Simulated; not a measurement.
**SnRuF6: reading a single point**

```
Sn Ru F
1.0
     2.67722    4.63707    0.00000
    -2.67722    4.63707    0.00000
     0.00000   -3.09138    4.66360
Sn Ru F
1 1 6
Direct
  0.00000 0.00000 0.00000
  0.50000 0.50000 0.50000
  0.42100 0.80900 0.24900
  0.01900 0.42100 0.24900
  0.80900 0.01900 0.24900
  0.57900 0.19100 0.75100
  0.98100 0.57900 0.75100
  0.19100 0.98100 0.75100
```

Single point with r2SCAN, no spin polarisation. Cutoff 500 eV, PAW datasets, 6×6×6 Γ-centred k mesh, fermi-dirac filling (width 0.0238 eV).

Electronic structure: The gap is 1.24 eV, indirect (the least direct gap found is 1.26 eV). A semilocal functional usually gives too small a gap.
Band edges: Within 0.7 eV of the edges, the states project mainly on Ru d (93 %) below the gap and on Ru d (84 %) and F p (13 %) above it.
Charges: Bader charges in e: Sn +2.78, Ru +1.39, F -0.70. In the mean Sn gives up most and F takes most.
Forces: The largest is on F4 (and as large on other atoms): 1.51 eV/Å, components (1.35, 0.66, -0.12). It makes 76° with the line to a nearest neighbour, Sn1 at 2.03 Å.

Origin: a known structure type with other elements, at an estimated volume, so it need not be a known compound. Caveats: no spin-orbit coupling, which can shift this gap by tenths of an eV; atoms or cell far from equilibrium.

Time and hardware: the run behind this (8 atoms in its input) needed 1.8 min of wall time on one thread (processor not recorded). The program was a development build.
